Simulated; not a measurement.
This is a relaxation of cell and atoms with a plane-wave code on Al2GaN3, ordered on the zincblende lattice (P3m1) with 6 atoms a cell; the level of theory is PBE. The starting cell was estimated from covalent radii.

```yaml
crystal:
  lattice:
    - [2.9404219203, 0.0, 0.0]
    - [-1.4702109602, 2.5464800809, 0.0]
    - [0.0, 0.0, 7.2025333333]
  atoms:
    - { symbol: Al, position: [0.0, 0.0, 0.0] }
    - { symbol: Al, position: [0.6666666667, 0.3333333333, 0.6666666667] }
    - { symbol: Ga, position: [0.3333333333, 0.6666666667, 0.3333333333] }
    - { symbol: "N", position: [0.6666666667, 0.3333333333, 0.9166666667] }
    - { symbol: "N", position: [0.3333333333, 0.6666666667, 0.5833333333] }
    - { symbol: "N", position: [0.0, 0.0, 0.25] }
kpoints:
  mp_grid: { grid: [12, 12, 4] }
hamiltonian:
  xc: pbe
scf:
  occupations: { method: fermi_dirac, width: 0.02 }
relax:
  f_tol: 0.005
  cell: {}
```

The trajectory has 12 recorded frames, each with fractional positions and then forces in eV/Å along x, y and z. Some frames, the last among them, repeat a geometry solved again on a basis re-selected at its cell; pressure is positive in compression.

Step 1: energy 0.0 meV/atom from step 1, largest force component 1.687 eV/Å, pressure +58.23 GPa; a = 2.940 Å, b = 2.940 Å, c = 7.203 Å, α = 90.00°, β = 90.00°, γ = 120.00°
```
Al 0.0000 0.0000 0.0000     0.000   0.000  -0.037
Al 0.6667 0.3333 0.6667     0.000   0.000   0.064
Ga 0.3333 0.6667 0.3333     0.000   0.000  -0.066
N  0.6667 0.3333 0.9167     0.000   0.000   0.070
N  0.3333 0.6667 0.5833     0.000   0.000   1.657
N  0.0000 0.0000 0.2500     0.000   0.000  -1.687
```

Step 2: energy -233.6 meV/atom from step 1, largest force component 0.585 eV/Å, pressure +24.91 GPa; a = 3.036 Å, b = 3.036 Å, c = 7.429 Å, α = 90.00°, β = 90.00°, γ = 120.00°
```
Al 0.0000 0.0000 0.9975     0.000   0.000   0.120
Al 0.6667 0.3333 0.6685     0.000   0.000  -0.090
Ga 0.3333 0.6667 0.3338     0.000   0.000   0.001
N  0.6667 0.3333 0.9170     0.000   0.000  -0.007
N  0.3333 0.6667 0.5876     0.000   0.000   0.560
N  0.0000 0.0000 0.2457     0.000   0.000  -0.585
```

Step 3: energy -303.5 meV/atom from step 1, largest force component 0.159 eV/Å, pressure +4.77 GPa; a = 3.113 Å, b = 3.113 Å, c = 7.632 Å, α = 90.00°, β = 90.00°, γ = 120.00°
```
Al 0.0000 0.0000 0.9971     0.000   0.000   0.056
Al 0.6667 0.3333 0.6686     0.000   0.000   0.057
Ga 0.3333 0.6667 0.3344     0.000   0.000  -0.124
N  0.6667 0.3333 0.9167     0.000   0.000  -0.046
N  0.3333 0.6667 0.5893     0.000   0.000   0.159
N  0.0000 0.0000 0.2438     0.000   0.000  -0.103
```

Step 4: energy -306.5 meV/atom from step 1, largest force component 0.053 eV/Å, pressure +0.56 GPa; a = 3.134 Å, b = 3.134 Å, c = 7.678 Å, α = 90.00°, β = 90.00°, γ = 120.00°
```
Al 0.0000 0.0000 0.9971     0.000   0.000   0.014
Al 0.6667 0.3333 0.6690     0.000   0.000   0.014
Ga 0.3333 0.6667 0.3340     0.000   0.000  -0.049
N  0.6667 0.3333 0.9168     0.000   0.000  -0.022
N  0.3333 0.6667 0.5899     0.000   0.000   0.053
N  0.0000 0.0000 0.2432     0.000   0.000  -0.010
```

Q: How does the relaxation go on, and where does it end?

A:
Step 5: energy -306.5 meV/atom from step 1, largest force component 0.024 eV/Å, pressure +0.01 GPa; a = 3.137 Å, b = 3.137 Å, c = 7.685 Å, α = 90.00°, β = 90.00°, γ = 120.00°
```
Al 0.0000 0.0000 0.9971     0.000   0.000  -0.012
Al 0.6667 0.3333 0.6691     0.000   0.000   0.007
Ga 0.3333 0.6667 0.3338     0.000   0.000   0.004
N  0.6667 0.3333 0.9166     0.000   0.000   0.022
N  0.3333 0.6667 0.5904     0.000   0.000  -0.024
N  0.0000 0.0000 0.2431     0.000   0.000   0.003
```

Step 6: energy -306.5 meV/atom from step 1, largest force component 0.010 eV/Å, pressure 0.00 GPa; a = 3.137 Å, b = 3.137 Å, c = 7.685 Å, α = 90.00°, β = 90.00°, γ = 120.00°
```
Al 0.0000 0.0000 0.9970     0.000   0.000   0.009
Al 0.6667 0.3333 0.6692     0.000   0.000  -0.010
Ga 0.3333 0.6667 0.3338     0.000   0.000   0.002
N  0.6667 0.3333 0.9168     0.000   0.000  -0.004
N  0.3333 0.6667 0.5902     0.000   0.000   0.006
N  0.0000 0.0000 0.2431     0.000   0.000  -0.003
```

Step 7: energy -306.5 meV/atom from step 1, largest force component 0.000 eV/Å, pressure 0.00 GPa; a = 3.137 Å, b = 3.137 Å, c = 7.685 Å, α = 90.00°, β = 90.00°, γ = 120.00°
```
Al 0.0000 0.0000 0.9971     0.000   0.000   0.000
Al 0.6667 0.3333 0.6691     0.000   0.000   0.000
Ga 0.3333 0.6667 0.3338     0.000   0.000   0.000
N  0.6667 0.3333 0.9167     0.000   0.000   0.000
N  0.3333 0.6667 0.5902     0.000   0.000   0.000
N  0.0000 0.0000 0.2431     0.000   0.000   0.000
```

Step 8: energy -323.0 meV/atom from step 1, largest force component 0.002 eV/Å, pressure +1.97 GPa; a = 3.137 Å, b = 3.137 Å, c = 7.685 Å, α = 90.00°, β = 90.00°, γ = 120.00°
```
Al 0.0000 0.0000 0.9971     0.000   0.000  -0.001
Al 0.6667 0.3333 0.6691     0.000   0.000  -0.002
Ga 0.3333 0.6667 0.3338     0.000   0.000   0.001
N  0.6667 0.3333 0.9167     0.000   0.000   0.001
N  0.3333 0.6667 0.5902     0.000   0.000  -0.002
N  0.0000 0.0000 0.2431     0.000   0.000   0.002
```

Step 9: energy -323.4 meV/atom from step 1, largest force component 0.005 eV/Å, pressure +0.15 GPa; a = 3.146 Å, b = 3.146 Å, c = 7.714 Å, α = 90.00°, β = 90.00°, γ = 120.00°
```
Al 0.0000 0.0000 0.9971     0.000   0.000   0.004
Al 0.6667 0.3333 0.6691     0.000   0.000  -0.002
Ga 0.3333 0.6667 0.3338     0.000   0.000   0.002
N  0.6667 0.3333 0.9167     0.000   0.000   0.003
N  0.3333 0.6667 0.5902     0.000   0.000  -0.001
N  0.0000 0.0000 0.2431     0.000   0.000  -0.005
```

Step 10: energy -323.3 meV/atom from step 1, largest force component 0.009 eV/Å, pressure -0.02 GPa; a = 3.148 Å, b = 3.148 Å, c = 7.711 Å, α = 90.00°, β = 90.00°, γ = 120.00°
```
Al 0.0000 0.0000 0.9971     0.000   0.000  -0.001
Al 0.6667 0.3333 0.6691     0.000   0.000   0.001
Ga 0.3333 0.6667 0.3337     0.000   0.000   0.009
N  0.6667 0.3333 0.9167     0.000   0.000   0.001
N  0.3333 0.6667 0.5902     0.000   0.000  -0.002
N  0.0000 0.0000 0.2432     0.000   0.000  -0.008
```

Step 11: energy -323.3 meV/atom from step 1, largest force component 0.002 eV/Å, pressure 0.00 GPa; a = 3.148 Å, b = 3.148 Å, c = 7.711 Å, α = 90.00°, β = 90.00°, γ = 120.00°
```
Al 0.0000 0.0000 0.9971     0.000   0.000   0.002
Al 0.6667 0.3333 0.6691     0.000   0.000   0.001
Ga 0.3333 0.6667 0.3337     0.000   0.000   0.001
N  0.6667 0.3333 0.9167     0.000   0.000  -0.001
N  0.3333 0.6667 0.5902     0.000   0.000  -0.001
N  0.0000 0.0000 0.2431     0.000   0.000  -0.002
```

Step 12: energy -323.7 meV/atom from step 1, largest force component 0.002 eV/Å, pressure +0.01 GPa; a = 3.148 Å, b = 3.148 Å, c = 7.711 Å, α = 90.00°, β = 90.00°, γ = 120.00°
```
Al 0.0000 0.0000 0.9971     0.000   0.000   0.002
Al 0.6667 0.3333 0.6691     0.000   0.000   0.001
Ga 0.3333 0.6667 0.3337     0.000   0.000   0.001
N  0.6667 0.3333 0.9167     0.000   0.000  -0.001
N  0.3333 0.6667 0.5902     0.000   0.000  -0.002
N  0.0000 0.0000 0.2431     0.000   0.000  -0.002
```

The walk took 10 steps, besides SCFs solved again on a fresh basis, and changed the volume by +22.7 %. The last SCF, on a fresh basis, lies 324 meV an atom below the first. Final cell: it is trigonal, P3m1 (No. 156); conventional cell a = 3.148 Å, c = 7.711 Å, 11.03 Å³ an atom. Around Al lie 4 N at 1.90–1.92 Å; around Al lie 4 N at 1.91–1.92 Å; around Ga lie 4 N at 1.95–1.98 Å; around N lie 4 Al at 1.91–1.92 Å; around N lie 3 Al at 1.92 Å and 1 Ga at 1.98 Å; around N lie 1 Al at 1.90 Å and 3 Ga at 1.95 Å.

Command: `dft run input.yaml --threads 4 --pin off --max-ram 6451MiB --backend cpu --events-out ev --progress --plain --runs-dir out`. It took 35 s on 4 threads of Arm Neoverse V1, on a shared host, load about 1.3 per core; peak host memory 0.48 GiB.

The structure was generated, not taken from experiment, and needn't be the ground state; spin polarisation is off.
